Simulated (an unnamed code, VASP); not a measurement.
Given: the input of a run of VASP 6.6.1 on BAs.

The input POSCAR:

```
BAs
1.0
    2.9343700000      0.0000000000      0.0000000000
    0.0000000000      2.9343700000      0.0000000000
    0.0000000000      0.0000000000      2.9343700000
B As
1 1
Direct
    0.5000000000      0.5000000000      0.5000000000
    0.0000000000      0.0000000000      0.0000000000
```

Contents of INCAR.step1:

```
ALGO = Normal
EDIFF = 1E-5
ENCUT = 520
GGA = PE
ISIF = 2
ISMEAR = -1
LASPH = T
LREAL = F
LWAVE = T
NBANDS = 11
NELM = 60
PREC = Accurate
SIGMA = 0.05
```

File INCAR.step2:

```
AEXX = 1.0
AGGAC = 0.0
ALDAC = 0.0
ALGO = Normal
EDIFF = 1E-6
ENCUT = 520
GGA = PE
ISIF = 2
ISMEAR = -1
ISTART = 1
LASPH = T
LCHARG = T
LELF = T
LHFCALC = T
LREAL = F
LVHAR = T
LWAVE = F
NBANDS = 11
NELM = 60
PREC = Accurate
PRECFOCK = Normal
SIGMA = 0.05
```

Contents of KPOINTS:

```
k-points
0
Gamma
  5 5 5
```

Potentials or basis: VASP PAW PBE potentials, release 64 (B, As).

Launch:

```console
$ cat potpaw_PBE.64/B/POTCAR potpaw_PBE.64/As/POTCAR > POTCAR
$ cp INCAR.step1 INCAR
$ mpirun -np 1 vasp_std > vasp.out
$ cp INCAR.step2 INCAR
$ mpirun -np 1 vasp_std > vasp.out
```

Question: Translate it to the unnamed code. Potentials there: unnamed-code PAW.

Answer: As run (the cutoff follows the program's own potentials):

Contents of input:

```
crystal:
  lattice:
    - [2.93437, 0.0, 0.0]
    - [0.0, 2.93437, 0.0]
    - [0.0, 0.0, 2.93437]
  atoms:
    - { symbol: B, position: [0.5, 0.5, 0.5] }
    - { symbol: As, position: [0.0, 0.0, 0.0] }
hamiltonian:
  xc: hf
  pseudopotentials: { kind: paw }
kpoints:
  mp_grid: { grid: [5, 5, 5] }
scf:
  occupations: { method: fermi_dirac, width: 0.05 }
output:
  forces: true
  stress: true
  eigenvalues: true
```

Both were run:

|  | VASP | unnamed code | unnamed code less VASP |
| --- | --- | --- | --- |
| gap on the k mesh at the Fermi level (eV) | none | none | - |
| pressure (GPa) | -0.8 | 1.4 | +2.20 |

A gap of «none» marks a metal or a gap that the smearing closes. The two sets of potentials don't hold the same shells in valence.

Caveats: the k mesh is coarse (spacing up to 0.43 Å⁻¹), so the values aren't converged, least of all with exact exchange; the PAW data sets were made with another functional, which shifts forces and pressure a little (VASP); odd divisions of the mesh miss points on the zone boundary, where band edges often lie, so the gap on the mesh can be too wide (unnamed code); the PAW data sets come from PBE, with cores solved anew for the run's functional, which leaves a small shift of forces and pressure (unnamed code); the thresholds are loose for stress (unnamed code).

Run times:

|  | VASP | unnamed code |
| --- | --- | --- |
| wall time | not given | 23 s |
| run on | 1 core | 2 threads |
| processor | Intel Xeon 6975P-C (Granite Rapids) | AMD EPYC 7R13 (Zen 3) |
| GPUs | none | 1 NVIDIA H100 GPU |
| launch command | `mpirun -np 1 vasp_std > vasp.out` | not recorded |

Each time is that of a single run on a shared host, so it is rough. A time includes anything else that the run computed. The unnamed code was a development build.
